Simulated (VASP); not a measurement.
# MgTe (P6_3/mmc) in VASP: a series of runs, part 2 of 2

VASP 6.6.1.

## (4) Single point, r2SCAN

Contents of POSCAR:

```
MgTe
1.0
    4.8675980137      0.0000000000      0.0000000000
   -2.4337990069      4.2154635353      0.0000000000
    0.0000000000      0.0000000000      6.2026542666
Mg Te
2 2
Direct
    0.3333333333      0.6666666667      0.2500000000
    0.6666666667      0.3333333333      0.7500000000
    0.6666666667      0.3333333333      0.2500000000
    0.3333333333      0.6666666667      0.7500000000
```

Contents of INCAR.step1:

```
PREC = Accurate
ENCUT = 520
ISMEAR = 0
SIGMA = 0.2
LREAL = F
LASPH = T
NELM = 100
NBANDS = 16
GGA = PE
ALGO = Normal
EDIFF = 1E-4
LWAVE = T
LCHARG = F
```

Contents of INCAR.step2:

```
PREC = Accurate
ENCUT = 520
EDIFF = 1E-6
ISMEAR = 0
SIGMA = 0.2
LREAL = F
LASPH = T
NELM = 100
ALGO = Normal
ISIF = 2
LWAVE = F
LCHARG = F
METAGGA = R2SCAN
LMIXTAU = T
NBANDS = 16
ISTART = 1
```

Contents of KPOINTS:

```
Automatic mesh
0
Gamma
  6 6 4
```

Potentials or basis: VASP PAW PBE potentials, release 64 (Mg, Te).

Started as:

```bash
$ cat potpaw_PBE.64/Mg/POTCAR potpaw_PBE.64/Te/POTCAR > POTCAR
$ cp INCAR.step1 INCAR
$ mpirun -np 1 vasp_std > vasp.out
$ cp INCAR.step2 INCAR
$ mpirun -np 1 vasp_std > vasp.out
```

OUTCAR:

```text
PREC = Accurate
   ENCUT = 520
   EDIFF = 1E-6
   ISMEAR = 0
   LREAL = F
   LASPH = T
   NELM = 100
   ISIF = 2
   METAGGA = R2SCAN
   ISTART = 1

 ion  position               nearest neighbor table
   1  0.333  0.667  0.250-   3 2.81   3 2.81   3 2.81   4 3.10   4 3.10
   2  0.667  0.333  0.750-   4 2.81   4 2.81   4 2.81   3 3.10   3 3.10
   3  0.667  0.333  0.250-   1 2.81   1 2.81   1 2.81   2 3.10   2 3.10
   4  0.333  0.667  0.750-   2 2.81   2 2.81   2 2.81   1 3.10   1 3.10

  LATTYP: Found a hexagonal cell.
 ALAT       =     4.8675980137
 C/A-ratio  =     1.2742741387

  Lattice vectors:

 A1 = (   4.8675980137,   0.0000000000,   0.0000000000)
 A2 = (  -2.4337990069,   4.2154635353,   0.0000000000)
 A3 = (   0.0000000000,   0.0000000000,   6.2026542666)

Analysis of symmetry for initial positions (statically):
=====================================================================
 Subroutine PRICEL returns:
 Original cell was already a primitive cell.

 Routine SETGRP: Setting up the symmetry group for a
 hexagonal supercell.

 Subroutine GETGRP returns: Found 24 space group operations
 (whereof 12 operations were pure point group operations)
 out of a pool of 24 trial point group operations.

The static configuration has the point symmetry D_3d.
 The point group associated with its full space group is D_6h.

Analysis of symmetry for dynamics (positions and initial velocities):
=====================================================================
 Subroutine PRICEL returns:
 Original cell was already a primitive cell.

 Routine SETGRP: Setting up the symmetry group for a
 hexagonal supercell.

 Subroutine GETGRP returns: Found 24 space group operations
 (whereof 12 operations were pure point group operations)
 out of a pool of 24 trial point group operations.

The dynamic configuration has the point symmetry D_3d.
 The point group associated with its full space group is D_6h.
[... 119 lines left out ...]
     AMIX_MAG =   1.60;   BMIX_MAG =  1.00
  volume/ion in A,a.u.               =      31.82       214.72
  Fermi-wavevector in a.u.,A,eV,Ry     =   0.820104  1.549772  9.150879  0.672571
  Thomas-Fermi vector in A             =   1.931027
   LORBIT       =      0    0 simple, 1 ext, 2 COOP (PROOUT), +10 PAW based schemes
   METAGGA = R2SCAN    functional components
   LHFCALC =     F    Hartree Fock is set to
   AEXX    =    0.0000 exact exchange contribution
   IVDW    =     0    specifies the selected vdW correction
   LEPSILON=     F    determine dielectric tensor
   LRPA    =     F    only Hartree local field effects (RPA)
 non-spin polarized calculation
 Gauss-broadening in eV      SIGMA  =   0.20
  energy-cutoff  :      520.00
  volume of cell :      127.27
 maximum number of plane-waves:      3444
   NGX = 19   NGY = 19   NGZ = 23

 number of electron      15.9999998 magnetization

 Free energy of the ion-electron system (eV)
  ---------------------------------------------------
  ext. energy  EPLUGINS =         0.00000000
  ---------------------------------------------------
  free energy    TOTEN  =       -62.98041357 eV

  energy without entropy =      -62.98041313  energy(sigma->0) =      -62.98041335

 E-fermi :   3.5887     XC(G=0):  -8.4476

 val. band max:        3.0170916293   @ k =   0.0000   0.0000   0.0000
 cond. band min:       4.1603232334   @ k =   0.0000   0.0000   0.0000
 fundamental gap:      1.1432316042
 Fermi energy:         3.5887098517

 k-point     1 :       0.0000    0.0000    0.0000
  band No.  band energies     occupation
      1      -8.5871      2.00000
      2      -7.3046      2.00000
      3      -0.9379      2.00000
      4       0.8218      2.00000
      5       0.8218      2.00000
      6       1.9647      2.00000
[... 376 lines left out ...]
      3      -1.3181      2.00000
      4      -1.3181      2.00000
      5       0.0954      2.00000
      6       0.0954      2.00000
[... 8 lines left out ...]
     15       9.1528      0.00000
     16       9.1528      0.00000

------------------------ aborting loop because EDIFF is reached ----------------------------------------

  FORCE on cell =-STRESS in cart. coord.  units (eV):
  Direction    XX          YY          ZZ          XY          YZ          ZX
  --------------------------------------------------------------------------------------
  -------------------------------------------------------------------------------------
  Total       -0.1169352     -0.1169352     -0.0145826      0.0000000     -0.0000000     -0.0000000
  in kB       -1.4720354     -1.4720354     -0.1835721      0.0000000     -0.0000000     -0.0000000
  external PRESSURE =      -1.0425476 kB  Pullay stress =       0.0000000 kB

 VOLUME and BASIS-vectors are now :
 -----------------------------------------------------------------------------
  energy-cutoff  :      520.00
  volume of cell :      127.27
      direct lattice vectors                 reciprocal lattice vectors
     4.867598014  0.000000000  0.000000000     0.205440136  0.118610918  0.000000000
    -2.433799007  4.215463535  0.000000000     0.000000000  0.237221836  0.000000000
     0.000000000  0.000000000  6.202654267     0.000000000  0.000000000  0.161221303

 POSITION                                       TOTAL-FORCE (eV/Angst)
 -----------------------------------------------------------------------------------
     -0.00000      2.81031      1.55066        -0.000000      0.000000      0.000000
      2.43380      1.40515      4.65199         0.000000      0.000000      0.000000
      2.43380      1.40515      1.55066        -0.000000      0.000000      0.000000
     -0.00000      2.81031      4.65199        -0.000000     -0.000000      0.000000
 -----------------------------------------------------------------------------------
    total drift:                                0.000000     -0.000000      0.000000

  FREE ENERGIE OF THE ION-ELECTRON SYSTEM (eV)
  ---------------------------------------------------
  free  energy   TOTEN  =       -62.9804135717 eV

  energy  without entropy=      -62.9804131275  energy(sigma->0) =      -62.98041335
```

OUTCAR.step1:

```text
PREC = Accurate
   ENCUT = 520
   ISMEAR = 0
   LREAL = F
[... 625 lines left out ...]
     -0.00000      2.81031      1.55066         0.000000     -0.000000      0.000000
      2.43380      1.40515      4.65199        -0.000000      0.000000      0.000000
      2.43380      1.40515      1.55066         0.000000     -0.000000      0.000000
     -0.00000      2.81031      4.65199         0.000000      0.000000      0.000000
 -----------------------------------------------------------------------------------
    total drift:                                0.000000     -0.000000      0.000000

  FREE ENERGIE OF THE ION-ELECTRON SYSTEM (eV)
  ---------------------------------------------------
  free  energy   TOTEN  =       -12.4804424207 eV

  energy  without entropy=      -12.4803111842  energy(sigma->0) =      -12.48037680
```

OSZICAR.step1:

```text
N       E                     dE             d eps       ncg     rms          rms(c)
DAV:   1     0.520531002197E+02    0.52053E+02   -0.52021E+03   672   0.758E+02
DAV:   2    -0.869772881595E+01   -0.60751E+02   -0.54395E+02   920   0.113E+02
DAV:   3    -0.128530353417E+02   -0.41553E+01   -0.41363E+01   888   0.324E+01
DAV:   4    -0.129381064586E+02   -0.85071E-01   -0.85067E-01   992   0.526E+00
DAV:   5    -0.129384203295E+02   -0.31387E-03   -0.31387E-03   880   0.343E-01    0.435E+00
DAV:   6    -0.125490244329E+02    0.38940E+00   -0.40996E-01   752   0.265E+00    0.293E+00
DAV:   7    -0.124773258963E+02    0.71699E-01   -0.32906E-01   824   0.238E+00    0.128E+00
DAV:   8    -0.124800026969E+02   -0.26768E-02   -0.17926E-02   736   0.656E-01    0.203E-01
DAV:   9    -0.124801721703E+02   -0.16947E-03   -0.51469E-04   912   0.135E-01    0.105E-01
DAV:  10    -0.124804348337E+02   -0.26266E-03   -0.32915E-04   744   0.914E-02    0.266E-02
DAV:  11    -0.124804424207E+02   -0.75870E-05   -0.25785E-05   584   0.242E-02
   1 F= -.12480442E+02 E0= -.12480377E+02  d E =-.131237E-03
```

Wall time 97 s (1 thread of Intel Xeon Platinum 8488C (Sapphire Rapids), shared host); peak memory 0.27 GiB.

Results:

```
Free energy            : -62.9804 eV
Pressure               : -0.1 GPa
Band gap on the k mesh : 1.14 eV, direct
```

Levels at points of the mesh, in eV from the valence-band top:
```csv
k point,band 4,band 5,band 6,band 7,band 8,band 9,band 10,band 11,band 12,band 13
"(0.00, 0.00, 0.00)",-2.20,-2.20,-1.05,-1.05,0.00,1.14,2.35,4.21,4.21,5.79
"(0.50, 0.00, 0.00)",-3.08,-2.87,-2.85,-1.75,-1.15,1.79,3.82,5.03,5.18,6.77
"(0.00, 0.00, 0.50)",-2.43,-1.67,-1.67,-1.67,-1.67,2.92,2.92,4.37,4.37,4.37
"(0.50, 0.00, 0.50)",-4.41,-2.15,-2.15,-0.97,-0.97,3.19,3.19,4.33,4.33,7.44
```

Caveat: the PAW data sets were made with another functional, which shifts forces and pressure a little; spin-orbit coupling is left out, which moves the levels of the heavy elements. r2SCAN opens gaps a little over a GGA but as a rule still falls short of measured ones.

## (5) The runs side by side

| level | k mesh | smearing | exchange at q = 0 | grid for exact exchange (PRECFOCK) | screening parameter | mesh quality | gap on the mesh (eV) | pressure (GPa) |
| --- | --- | --- | --- | --- | --- | --- | --- | --- |
| HSE06 | 6 × 6 × 2 | gaussian 0.01 eV | truncated | Normal | 0.2079 1/A | coarse | 1.29 | -0.3 |
| r2SCAN | 6 × 6 × 4 | gaussian 0.01 eV | - | - | - | not flagged | 1.14 | -0.1 |
| r2SCAN | 6 × 6 × 4 | gaussian 0.2 eV | - | - | - | not flagged | 1.14 | -0.1 |

Alike in all rows: task single point; potentials or basis VASP PAW PBE potentials, release 64 (Mg, Te); no spin polarisation; cell as given; cutoff (eV) 520.

Caveats: some runs use coarse meshes; the PAW data sets were made with another functional, which shifts forces and pressure a little; spin-orbit coupling is left out, which moves the levels of the heavy elements.

Total energies depend on the potentials used, so only differences within one code and one set of settings carry meaning.
